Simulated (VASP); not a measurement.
A run of VASP 6.6.1 is set up as follows.

Contents of INCAR:

```
SYSTEM = InGaAs2
  PREC = Accurate
  ENCUT = 520
  EDIFF = 1E-6
  ISMEAR = 0
  SIGMA = 0.03
  LREAL = .FALSE.
  LASPH = .TRUE.
  NELM = 80
  ALGO = Normal
  ISIF = 3
  LWAVE = .FALSE.
  LCHARG = .FALSE.
  GGA = PS
  IBRION = 2
  NSW = 40
  EDIFFG = -0.02
```

File KPOINTS:

```
regular mesh
0
G
  4 4 4
  0 0 0
```

POSCAR

```
InGaAs2
1.0
    0.0000000000      5.8555000000      5.8555000000
    5.8555000000      0.0000000000      5.8555000000
    5.8555000000      5.8555000000      0.0000000000
In Ga As
4 4 8
Direct
    0.0000000000      0.0000000000      0.0000000000
    0.0000000000      0.5000000000      0.0000000000
    0.5000000000      0.0000000000      0.0000000000
    0.5000000000      0.5000000000      0.5000000000
    0.0000000000      0.0000000000      0.5000000000
    0.0000000000      0.5000000000      0.5000000000
    0.5000000000      0.0000000000      0.5000000000
    0.5000000000      0.5000000000      0.0000000000
    0.1250000000      0.1250000000      0.1250000000
    0.1250000000      0.1250000000      0.6250000000
    0.1250000000      0.6250000000      0.1250000000
    0.1250000000      0.6250000000      0.6250000000
    0.6250000000      0.1250000000      0.1250000000
    0.6250000000      0.1250000000      0.6250000000
    0.6250000000      0.6250000000      0.1250000000
    0.6250000000      0.6250000000      0.6250000000
```

Potentials or basis: VASP PAW PBE potentials, release 64 (In_d, Ga_d, As).

Launch:

```bash
$ cat potpaw_PBE.64/In_d/POTCAR potpaw_PBE.64/Ga_d/POTCAR potpaw_PBE.64/As/POTCAR > POTCAR
$ mpirun -np 1 vasp_std > vasp.out
```

Task: Predict the relaxed volume.

Result: 25.43 Å³/atom.

Task: Predict the relaxed cell.

Result: a = 8.314 Å, b = 8.314 Å, c = 8.326 Å, α = 59.95°, β = 59.95°, γ = 60.05°.

Task: Estimate the band gap on the k mesh.

Result: 0.02 eV, direct.

Task: Predict the space group after relaxing (to 0.05 Å).

Result: Ima2 (No. 46).

Forces on the atoms (eV/Å):
```
In   0.002  0.002  0.000
In   0.000  0.000 -0.006
In   0.000  0.000 -0.006
In  -0.002 -0.002  0.000
Ga   0.004  0.004  0.000
Ga   0.000  0.000 -0.004
Ga   0.000  0.000 -0.004
Ga  -0.004 -0.004  0.000
As  -0.005 -0.005  0.002
As   0.002  0.002  0.002
As   0.007 -0.004  0.003
As  -0.007  0.004  0.003
As  -0.004  0.007  0.003
As   0.004 -0.007  0.003
As   0.005  0.005  0.002
As  -0.002 -0.002  0.002
```

Caveat: the PAW data sets were made with another functional, which shifts forces and pressure a little; spin-orbit coupling is left out, which moves the levels of the heavy elements. PBEsol gaps usually lie below the measured ones, often by a third to a half.

Timing: the PBEsol cell relaxation behind this (16 atoms in its input) took 70 min on one MPI rank of AMD EPYC 9R14 (Zen 4). The host was shared with other jobs.
